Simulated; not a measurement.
Theory: DFT PBE, scalar-relativistic, plane waves, PAW. All cells share a 420 eV cutoff and Γ-centred k meshes spaced at most about 0.3 Å⁻¹ (about 0.25 or finer for metals, 2π included). No spin polarisation.

Temperature and zero-point effects are left out.

Two relaxed structures of CaLu2Pd3C3:

1. Space group P-62m (No. 189), hexagonal, a = 7.388 Å, c = 3.910 Å. Ca is surrounded by 3 Pd at 2.78 Å and 6 C at 3.29 Å; around Lu lie 3 C at 2.37 Å, 6 Pd at 3.03 Å and 2 Lu at 3.91 Å; Pd has 2 C at 1.96 Å, 1 Ca at 2.78 Å and 4 Lu at 3.03 Å; C is surrounded by 2 Pd at 1.96 Å, 2 Lu at 2.37 Å and 2 Ca at 3.29 Å.

2. Space group P-62m (No. 189), hexagonal, a = 5.579 Å, c = 5.109 Å. Around Ca lie 6 C at 2.70 Å and 6 Pd at 2.72–2.85 Å; around Lu lie 3 C at 2.51 Å, 6 Pd at 3.02 Å and 3 Lu at 3.22 Å; Pd has 2 Ca at 2.72–2.85 Å, 4 Pd at 2.79 Å, 4 Lu at 3.02 Å and 2 C at 3.16 Å; C is surrounded by 2 C at 1.49 Å, 2 Lu at 2.51 Å, 2 Ca at 2.70 Å and 2 Pd at 3.16 Å.

**Question.** Which form is favoured at zero pressure, and by what margin per atom?

**Answer.** Cell 2 is lower, by 173 meV/atom. Cell 1 has space group P-62m (No. 189), 20.5 Å³/atom and no gap on its mesh; cell 2 has space group P-62m (No. 189), 15.3 Å³/atom and no gap. Counting C atoms around Ca, Lu and Pd (those within 1.25 times the shortest such distance or 1.15 times the sum of covalent radii; a plus sign parts nearer from farther groups; the shortest distance is added where it is long for a bond), cell 1 has Ca 6 from 3.3 Å, Lu 3, Pd 2 and cell 2 has Ca 6, Lu 3, Pd 2+4 from 3.2 Å. Cell 2 holds C–C units of three or more atoms (shortest 1.49 Å); in cell 1 the shortest C–C distance is 3.91 Å. The denser one is the lower, and pressure would at first widen the difference. Both come from invented guesses.

Cells relaxed within their symmetry can be saddle points.
